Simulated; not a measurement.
# MgZrN2 (ordering on rocksalt): gap against strain (uniaxial along x, other directions held)

MgZrN2 as one 4-atom ordering (R-3m) on the rocksalt lattice, relaxed with r2SCAN in a PAW code, then strained (uniaxial along x, other directions held; changes of length per length, axes as in the cell below) with the atoms relaxed again within the symmetry that is left. It is trigonal, R-3m (No. 166); a = 3.214 Å, c = 15.384 Å in the conventional setting, 11.47 Å³ an atom. Mg has 6 N at 2.29 Å; Zr has 6 N at 2.22 Å; N has 3 Zr at 2.22 Å and 3 Mg at 2.29 Å. Note: simulated data, non-magnetic, for a generated structure that need not be the stable one.

```
CELL_PARAMETERS angstrom
1.60679 0.92768 5.12784
-1.60679 0.92768 5.12784
0.00000 -1.85536 5.12784
ATOMIC_POSITIONS crystal
Mg 0.00000 0.00000 0.00000
Zr 0.50000 0.50000 0.50000
N 0.24612 0.24612 0.24612
N 0.75388 0.75388 0.75388
```

Gaps are the least over each mesh (PBE 10×10×10, r2SCAN 10×10×10, HSE06 6×6×6 when unstrained) and the special points, which keep their unstrained names; stress is the change from the unstrained cell, compression positive.

```
strain (%)  gap, PBE (eV)  gap, r2SCAN (eV)  gap, HSE06 (eV)  edges, HSE06  stress along the strain, r2SCAN (GPa)  energy rise, r2SCAN (meV/atom)
     -2.67          0.863             1.238            1.829         Γ → F                                 +12.89                            12.0
      -1.5          0.961             1.340            1.930         Γ → F                                  +7.00                             3.7
     -1.43          0.967             1.346            1.935         Γ → F                                  +6.66                             3.4
       0.0          1.072             1.454            2.042         Γ → F                                   0.00                             0.0
```

Wall time of the runs with 4 atoms in the input: PBE single point (4 runs), 1.8 to 14 s each; r2SCAN single point (4 runs), 4.2 to 32 s each; HSE06 single point (4 runs), 66 s to 4.4 min each. They ran on 2 to 4 threads (processor not recorded). This isn't a like-for-like benchmark. The program was a development build.
